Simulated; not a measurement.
What a change of settings does to a run on InCl

The structure comes from a relaxation in the same program, started in the zincblende type. Whether it is a known phase or the ground state wasn't checked. The listed cell was then made from it by scaling, straining or moving an atom.

First run: DFT, PBE, all-electron LAPW, scalar-relativistic.

Command: `dft run input.yaml --threads 1 --pin off --max-ram 2048MiB --backend cpu --events-out ev --progress --plain --runs-dir out` The run took about 13 s on 1 thread of a shared machine.

```yaml
crystal:
  lattice:
    - [0.0, 3.5957234322, 3.5957234322]
    - [3.5957234322, 0.0, 3.5957234322]
    - [3.5957234322, 3.5957234322, 0.0]
  atoms:
    - { symbol: In, position: [0.0, 0.0, 0.0] }
    - { symbol: Cl, position: [0.25, 0.25, 0.25] }
kpoints:
  mp_grid: { grid: [10, 10, 10] }
scf:
  occupations: { method: fermi_dirac, width: 0.05 }
hamiltonian:
  xc: pbe
  pseudopotentials: { kind: all_electron, lapw: { basis_error: 0.00025 } }
output:
  forces: true
  stress: true
  eigenvalues: true
```

Result: converged; pressure -0.23 GPa; gap on the k mesh 2.56 eV; 7 SCF iterations.

No spin–orbit coupling, which matters for the heavy atoms here.

A second run of a changed input logged this at its end:

```
Error: YAML parse error: error: line 22 column 3: unknown field `ENCUT`, expected one of ecutwfc, ecutrho_ratio, smooth_cutoff_half_width, xc_grid, low_memory, fft_grid_basis, precision, gaussian, splines
  --> <input>:22:3
   |
20 |   eigenvalues: true
21 | basis:
22 |   ENCUT: 400
   |   ^ unknown field `ENCUT`, expected one of ecutwfc, ecutrho_ratio, smooth_cutoff_half_width, xc_grid, low_memory, fft_grid_basis, precision, gaussian, splines
```

What was wrong with the input?

A keyword of another program, by this change (others could give a like log):
```diff
@@ -11,4 +11,5 @@
 scf:
   occupations: { method: fermi_dirac, width: 0.05 }
+  max_iter: 75
 hamiltonian:
   xc: pbe
@@ -18,3 +19,5 @@
   stress: true
   eigenvalues: true
+basis:
+  ENCUT: 400
```
